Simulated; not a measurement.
# Energy, volume and coordination in Mg2Ge

Computed with DFT PBE, scalar-relativistic, plane waves, PAW. All cells share a 420 eV cutoff and Γ-centred k meshes spaced at most about 0.3 Å⁻¹ (about 0.25 or finer for metals, 2π included). No spin polarisation.

These are static total energies at zero pressure. Rows are sorted by volume; energies count from the lowest form computed. Coordination counts Ge atoms around Mg (those within 1.25 times the shortest such distance or 1.15 times the sum of covalent radii; a plus sign parts nearer from farther groups; the shortest distance is added where it is long for a bond; a slash parts the counts of unlike sites).

```csv
row,form,source,atoms,coordination,V (Å³/atom),gap on mesh (eV),ΔE (meV/atom)
1,"Ni2In type, P6_3/mmc",Materials Project,6,Mg 3+2/6 from 3.1 Å,19.8,0,154
2,"Fe2P type, P-62m",invented,9,Mg 4/5,20.4,0,58
3,"Cu2Sb type, P4/nmm",invented,6,Mg 4/1+4,20.8,0,83
4,I4_1/amd,invented,6,Mg 4,21.6,0,?
5,"anti-fluorite type, Fm-3m",COD,3,Mg 4,22.1,0.17,0
```

The cell of row 4:

Space group I4_1/amd:1 (No. 141). a = 3.170 Å, b = 3.170 Å, c = 25.819 Å, α = 90.00°, β = 90.00°, γ = 90.00°
```json
{"atom": "Mg", "site": "8e", "symmetry": "2mm.", "x": "0.0000", "y": "0.0000", "z": "0.4268"}
{"atom": "Ge", "site": "4a", "symmetry": "-4m2", "x": "0.0000", "y": "0.0000", "z": "0.0000"}
```

Problem. Estimate the missing energy, and say where the row ranks.

Solution. 266 meV/atom, which puts it above row 1, the highest in the table. Counting Ge atoms around Mg, row 4 and the lowest form (row 5) both have Mg 4.

The lowest form is a structure that the Crystallography Open Database (COD) lists.

Kohn–Sham gaps at this level usually fall short of measured ones. The zero gap of P-62m, P6_3/mmc, I4_1/amd may come from the functional, which often closes small gaps. Cells relaxed within their symmetry can be saddle points. Some candidate types were left out of the draw beforehand, so a known form may be missing.
